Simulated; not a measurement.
Start of a relaxation of Te3O:

```
CELL_PARAMETERS angstrom
3.23000 1.86484 5.93333
-3.23000 1.86484 5.93333
0.00000 -3.72968 5.93333
ATOMIC_POSITIONS crystal
Te 0.74100 0.07850 0.42200
Te 0.42200 0.74100 0.07850
Te 0.07850 0.42200 0.74100
Te 0.25900 0.92150 0.57800
Te 0.57800 0.25900 0.92150
Te 0.92150 0.57800 0.25900
O 0.83330 0.83330 0.83330
O 0.16670 0.16670 0.16670
```

The calculation used an electronic-structure code, DFT PBE, scalar-relativistic, plane waves, PAW. Cutoff 420 eV, Gaussian smearing, Γ-centred meshes. Cell and atoms relax first on a coarse mesh, the cell is then made exact in the group found at 0.06 to 0.08 Å, and last on a converged mesh; the steps can't lower the symmetry of their start. No spin polarisation.

A guess keeps its type if space group and coordination stay and the shape of the cell changes little (axis ratios within about 15 %, angles within 6°); the volume may change.

Q: Does this structure survive the relaxation?

A: It doesn't keep its type. The symmetry stays R-3 (No. 148). The volume per atom grows by 12.7 %, from 26.8 to 30.2 Å³. The shortest distance goes from 2.62 Å (Te–O) to 2.22 Å (Te–O). The ratio c/a of the conventional cell changes by a factor of 0.74. Counting neighbours within 15 % of an atom's shortest distance, the start has O 6, Te 2 and the end O 3, Te 1. In detail, at the end around Te lie 1 O at 2.22 Å and 3 Te at 2.97–3.09 Å; O is surrounded by 3 Te at 2.22 Å.

```yaml
crystal:
  lattice:
    - [3.72353, 2.14978, 5.03174]
    - [-3.72353, 2.14978, 5.03174]
    - [0.00000, -4.29956, 5.03174]
  atoms:
    - { symbol: Te, position: [0.75292, 0.99217, 0.41429] }
    - { symbol: Te, position: [0.41429, 0.75292, 0.99217] }
    - { symbol: Te, position: [0.99217, 0.41429, 0.75292] }
    - { symbol: Te, position: [0.24708, 0.00783, 0.58571] }
    - { symbol: Te, position: [0.58571, 0.24708, 0.00783] }
    - { symbol: Te, position: [0.00783, 0.58571, 0.24708] }
    - { symbol: O, position: [0.75403, 0.75403, 0.75403] }
    - { symbol: O, position: [0.24597, 0.24597, 0.24597] }
```

The last run used a 6×6×6 mesh for its 8-atom cell and Gaussian smearing of 0.01 eV. Weakly bound directions are ill-defined at this level, which has no dispersion term. These runs have no spin–orbit coupling, which can matter for Te. A structure relaxed within its symmetry needn't be a true minimum. Another cell of the same search, in P1, lies 50 meV/atom lower, so this cell isn't the stable form at this level.

Run times: 3 of the runs behind this (PBE cell relaxation; inputs of 4 to 8 atoms) needed 5.2 to 15 min of wall time each, on 1 to 4 threads of Intel Xeon at 2.5 GHz (Skylake/Cascade Lake). Launch command of the longest: `dft run input.yaml --threads 1 --pin off --max-ram 2560MiB --backend cpu --events-out ev --progress --plain --runs-dir out`. The hosts were shared, and the program was a development build.
